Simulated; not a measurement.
Zn started on an Al site next to an O vacancy in corundum Al2O3, 119 atoms, charge +1

All numbers come from an electronic-structure code (PAW, plane waves, no spin–orbit coupling) at the single k point (¼, ¼, ¼) without its symmetry partners. The atoms were relaxed with PBEsol in a fixed cell; other functionals are single points on those atoms unless said otherwise. The valence top and gap of the host come from its small cell on a dense mesh, with the band extrema sought between the mesh points, lined up by the mean potential, PBEsol gap 6.03 eV, HSE06 gap 7.99 eV. The charge correction uses an assumed dielectric constant of 10.

Cell: a = 9.548 Å, b = 9.548 Å, c = 13.014 Å, α = 90.00°, β = 90.00°, γ = 120.00°.

Nearest atoms after relaxation, from the placed atom (for vacancies from the middle of the vacant sites): O at 1.91 Å, O at 1.93 Å, O at 2.05 Å, O at 2.07 Å, O at 2.10 Å, Al at 2.66 Å, Al at 2.74 Å, Al at 2.79 Å.

Chemical potentials μ are those of reference phases of the elements at zero temperature by the same functional (the usual solids, diamond for C, grey Sn, and the molecules H2, N2, O2, F2, Cl2, Br2 and S8).

| functional | E(defect) − E(host) − Σ nμ + q·E_VBM (eV) | monopole (eV) | alignment (eV) | formation energy at E_F = VBM (eV) | moment (μB) | wall time, shared host |
| --- | --- | --- | --- | --- | --- | --- |
| PBEsol | 6.88 | 0.19 | -0.08 | 6.99 | 0 (no spin) | 9.9 s on NVIDIA GB300 (relaxation) |

Q: Estimate the formation energy and moment that HSE06 gives on these atoms.

A: 5.97 eV at E_F = VBM (5.86 eV before the monopole term 0.19 eV and the alignment -0.08 eV), moment 0 (no spin).

HSE06 one-electron levels near the gap (the ten most localised at most), from the host's valence top, not corrected for the charge's images:

| level (eV) | spin | filling | atoms sharing it | element of the atom with most weight |
| --- | --- | --- | --- | --- |
| -0.30 | both | 2.00 | 48.9 | spread |
| -0.27 | both | 2.00 | 55.2 | spread |
| -0.24 | both | 2.00 | 56.1 | spread |
| -0.20 | both | 2.00 | 46.6 | spread |
| -0.14 | both | 2.00 | 50.5 | spread |
| -0.09 | both | 2.00 | 53.6 | spread |
| -0.02 | both | 2.00 | 53.8 | spread |
| 0.12 | both | 2.00 | 7.5 | O |
| 0.44 | both | 2.00 | 9.4 | O |
| 5.21 | both | 0.00 | 10.1 | Zn |

All elements are taken at their own reference at once; growth conditions shift these energies, within the limits that competing phases set.

One k point and a cell of this size can leave errors of several tenths of an eV in such numbers.
